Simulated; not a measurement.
AgF built on the zincblende prototype, relaxed with r2SCAN, was run in a PAW code under altered settings. All numbers are computed, without spin polarisation but where a row says otherwise.

```yaml
crystal:
  lattice:
    - [0.00000, 2.67418, 2.67418]
    - [2.67418, 0.00000, 2.67418]
    - [2.67418, 2.67418, 0.00000]
  atoms:
    - { symbol: Ag, position: [0.00000, 0.00000, 0.00000] }
    - { symbol: F, position: [0.25000, 0.25000, 0.25000] }
```

The base run's other keys:
```yaml
kpoints:
  mp_grid: { grid: [4, 4, 4] }
hamiltonian:
  xc: hse06
scf:
  occupations: { method: fermi_dirac, width: 0.02 }
  n_extra_bands: 4
```

It takes 22 iterations with 725 plane waves at 420 eV and 8 k points, and leaves a mean stress of +2.35 GPa. The gap over this mesh is 1.891 eV. It ran on 4 threads of AMD EPYC 7571, with other jobs on the host.

Outcomes, with energy and stress as changes against the base:
```
                                     setting    outcome  ΔF (meV/atom)  Δ mean stress (GPa)  gap on the mesh (eV)  iterations  wall time
                   scf.exx.singularity: none  converged           -0.2                  0.0                 1.891          22       11 s
   PBE hybrid, exx coeff 0.05, omega 0.3 1/Å  converged              –                 +0.6                 0.357          18       11 s
 PBE hybrid, exx coeff 0.5, omega 0.2078 1/Å  converged              –                 -0.7                 3.852          24       14 s
       PBE hybrid, exx coeff 0.4, unscreened  converged              –                 -0.6                 4.281          23       13 s
PBE hybrid, exx coeff -0.2, omega 0.2078 1/Å    refused              –                    –                     –           –     0.06 s
                          scf.mixing.ndim: 2  converged            0.0                  0.0                 1.891          28       13 s
```
A dash marks a value that wasn't obtained or can't be compared. Stress is positive in compression. The base took 12 s.

- PBE hybrid, exx coeff 0.05, omega 0.3 1/Å. That is 5 % exact exchange, screened with ω = 0.3 1/Å, against HSE06's 25 % screened at 0.208 1/Å. The mean stress moves by +0.6 GPa and the gap on the mesh by -1.533 eV (to 0.357). Totals of different functionals aren't comparable.
- PBE hybrid, exx coeff 0.5, omega 0.2078 1/Å. That is 50 % exact exchange, screened with ω = 0.2078 1/Å, against HSE06's 25 % screened at 0.208 1/Å. The mean stress moves by -0.7 GPa and the gap on the mesh by +1.961 eV (to 3.852). Totals of different functionals aren't comparable.
- PBE hybrid, exx coeff 0.4, unscreened. That is 40 % exact exchange, at all ranges, against HSE06's 25 % screened at 0.208 1/Å. The mean stress moves by -0.6 GPa and the gap on the mesh by +2.390 eV (to 4.281). Totals of different functionals aren't comparable.
- PBE hybrid, exx coeff -0.2, omega 0.2078 1/Å. The program doesn't start. Error: invalid value for `hamiltonian.xc.exx.coeff`: must be finite and in (0, 1]; got -0.2

Within 1 meV an atom, 0.1 GPa and 0.005 eV of the base stay: scf.exx.singularity: none; scf.mixing.ndim: 2.

The runs are scalar-relativistic, without spin-orbit coupling.

The program warns that its thresholds are loose for a hybrid's stress.

The meshes of the hybrids are coarse, so their gaps aren't converged to the digits shown.
